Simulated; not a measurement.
Computed with DFT PBE, scalar-relativistic, plane waves, PAW. All cells share a 420 eV cutoff and Γ-centred k meshes spaced about 0.3 Å⁻¹ or finer (0.25 for metals, 2π included). No spin polarisation.

All energies are static (0 K, no zero-point motion).

Two relaxed structures of Be3Se2O:

A. Space group Imm2 (No. 44), orthorhombic, a = 3.408 Å, b = 10.170 Å, c = 4.636 Å. Be on a site of symmetry m has 1 O at 1.64 Å and 3 Se at 2.20–2.28 Å; around Be on a site of symmetry mm2 lie 2 O at 1.91 Å and 2 Se at 2.22 Å; Se is surrounded by 4 Be at 2.20–2.28 Å; around O lie 2 Be at 1.64 Å and 2 Be at 1.91 Å.

B. Space group P-62m (No. 189), hexagonal, a = 5.774 Å, c = 5.401 Å. Be has 1 O at 1.55 Å and 2 Se at 2.14 Å; Se is surrounded by 3 Be at 2.14 Å; O is surrounded by 3 Be at 1.55 Å.

Task: Which is lower in energy, and by how much?

Result: They are level within the accuracy (under 1 meV/atom apart). A has Se and O ordered on zinc blende sites, space group Imm2 (No. 44), 13.4 Å³/atom and a gap of 1.50 eV on its mesh; B has space group P-62m (No. 189), 26.0 Å³/atom and a gap of 2.88 eV. Counting O or Se atoms around Be (for each partner element, those within 1.25 times its shortest distance or 1.15 times the sum of covalent radii, where it is the nearest in units of that sum or under 1.3; a plus sign parts groups by distance over the sum of covalent radii; a slash parts the counts of unlike sites), A has Be 2+2/4 and B has Be 3. Both come from trial cells of a structure search, whose lowest cell (Cmc2_1, 13.2 Å³/atom) lies 42 meV/atom below the lower of the two.

No dispersion correction is applied, so the spacing and binding between layers, chains or molecules are poorly described (P-62m), and this can change margins and order among such cells. Kohn–Sham gaps at this level usually fall short of measured ones. Cells relaxed within their symmetry can be saddle points. Some structure types and database cells were kept out of the candidates from the start, so a known form may be missing.

Cost: 3 of the runs behind this (PBE cell relaxation; inputs of 6 to 12 atoms) took 26 s to 3.1 min of wall time each, on one thread of Arm Neoverse V2. Launch command: `dft run input.yaml --threads 1 --pin off --max-ram 2560MiB --backend cpu --events-out ev --progress --plain --runs-dir out`. The hosts were shared, so the times are rough. The program was a development build.
